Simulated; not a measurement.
**Pressure against volume in ZrTa2N4**

It was reached by relaxing an invented guess, and it needn't be the stable form of this composition.

Level of theory: DFT PBE, scalar-relativistic, plane waves, PAW. Cutoff 420 eV, Γ-centred 6×10×6 mesh (7-atom cell), Gaussian smearing of 0.10 eV, no spin polarisation.

Space group P2/m (No. 10). a = 5.280 Å, b = 3.126 Å, c = 5.487 Å, α = 90.00°, β = 107.69°, γ = 90.00°
```
atom  site  symmetry       x       y       z
  Zr    1a       2/m  0.0000  0.0000  0.0000
  Ta    1g       2/m  0.5000  0.0000  0.5000
  Ta    1f       2/m  0.0000  0.5000  0.5000
   N    2m         m  0.2303  0.0000  0.7179
   N    2n         m  0.7440  0.5000  0.7390
```

The cell was set to several volumes, with shape and atoms relaxed at each where symmetry leaves them free. Pressure is positive in compression, and energies count from the lowest row. No row has a gap on its mesh.

| row | V (Å³/atom) | P (GPa) | ΔE (meV/atom) |
| --- | --- | --- | --- |
| 1 | 10.846 | 37.04 | 152.6 |
| 2 | 11.216 | 25.44 | 80.9 |
| 3 | 11.586 | ? | ? |
| 4 | 11.956 | 7.17 | 8.0 |
| 5 | 12.325 | -0.02 | 0.0 |
| 6 | 12.695 | -6.13 | 7.3 |
| 7 | 13.065 | -11.35 | 27.6 |
| 8 | 13.558 | -17.11 | 71.8 |

Question: Find B = −V·ΔP/ΔV from rows 4 and 6 and from rows 1 and 2, and from the two its slope B′ and its value B0 at zero pressure.

Answer: Rows 4 and 6 give −(11.956 + 12.695)/2 × (-6.13 − (7.17))/(12.695 − 11.956) = 221.8 GPa at a mean pressure of 0.52 GPa. Rows 1 and 2 give −(10.846 + 11.216)/2 × (25.44 − (37.04))/(11.216 − 10.846) = 345.8 GPa at a mean pressure of 31.24 GPa. So B′ = (345.8 − 221.8)/(31.24 − (0.52)) = 4.04 and B0 = 221.8 − 4.04 × (0.52) = 219.7 GPa. A third-order Birch–Murnaghan fit to all the energies gives B0 = 220.4 GPa and B′ = 4.3.

Question: Estimate the pressure and energy of row 3.

Answer: From row 5, V0 = 12.325 × (1 + (-0.02)/219.7) = 12.324 Å³/atom. Murnaghan's form P = (B0/B′)·[(V0/V)^B′ − 1] gives (219.7/4.04) × [(12.324/11.586)^4.04 − 1] = 15.41 GPa; the computed pressure is 15.57 GPa, so the estimate is off by -0.16 GPa. The work of compression from row 4, with the mean of the two pressures, gives ΔE = 8.0 + (15.41 + 7.17)/2 × (11.956 − 11.586)/160.2 × 1000 = 34.1 meV/atom (1 eV/Å³ = 160.2 GPa); the computed value is 34.0 meV/atom.

These runs have no spin–orbit coupling, which can matter for Ta. All volumes keep the k mesh of the relaxed cell. A later test with randomly moved atoms came back to the same energy, though modes that don't fit the test's cell weren't probed.

Wall times with 7 atoms in the input, where recorded: PBE cell relaxation (2 runs), 8.4 to 47 s each; PBE fixed-volume relaxation (7 runs), 42 to 57 s each. They ran on one thread of AMD EPYC 9R45 (Zen 5). Launch command: `dft run input.yaml --threads 1 --pin off --max-ram 2560MiB --backend cpu --events-out ev --progress --plain --runs-dir out`. The times give a sense of scale, and aren't a controlled comparison. The hosts were shared, so the times are rough. The program was a development build.
